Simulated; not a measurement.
**TaAs and its competing phases**

Level of theory: DFT PBE, scalar-relativistic, plane waves, PAW. Settings: cutoff 420 eV, Γ-centred meshes spaced at most about 0.3 Å⁻¹, and about 0.25 Å⁻¹ or finer for metals (2π included), Gaussian smearing. No spin polarisation.

Energies over the elements count from the elements' standard structures at the same level, with no fitted energy shifts.

Temperature and zero-point effects are left out. The k mesh leaves some 4 meV/atom of noise in the energy of each metallic cell. Spin–orbit coupling, which can matter for Ta, is left out. The reference form of As is held partly by dispersion forces, which this level lacks.

The competitors are the elements and 4 reference phases of this chemical system (from databases or known types: Ta3As, Ta5As4, TaAs, TaAs2), relaxed at the same level; other known phases may be missing.

The candidate was reached from: close-packed anion layers stacked A.

Space group P-6m2 (No. 187). a = 3.414 Å, b = 3.414 Å, c = 3.484 Å, α = 90.00°, β = 90.00°, γ = 120.00°
```json
{"atom": "Ta", "site": "1b", "symmetry": "-6m2", "x": "0.0000", "y": "0.0000", "z": "0.5000"}
{"atom": "As", "site": "1e", "symmetry": "-6m2", "x": "0.6667", "y": "0.3333", "z": "0.0000"}
```

Q: Where does it stand against these competitors?

A: Too close to call. Its formation energy is -0.545 eV/atom. The lowest competing phase at this composition is this:

```tsv
phase	space group	source	share of atoms	ΔE_f (eV/atom)
TaAs	I4_1md (No. 109)	Materials Project	1.0000	-0.546
```

The candidate lies level with this phase within the noise. The candidate matches no cell in the subsets of the Crystallography Open Database and the Materials Project at hand. Checks: no imaginary mode at Γ (other wave vectors untested). It has the tungsten carbide type.
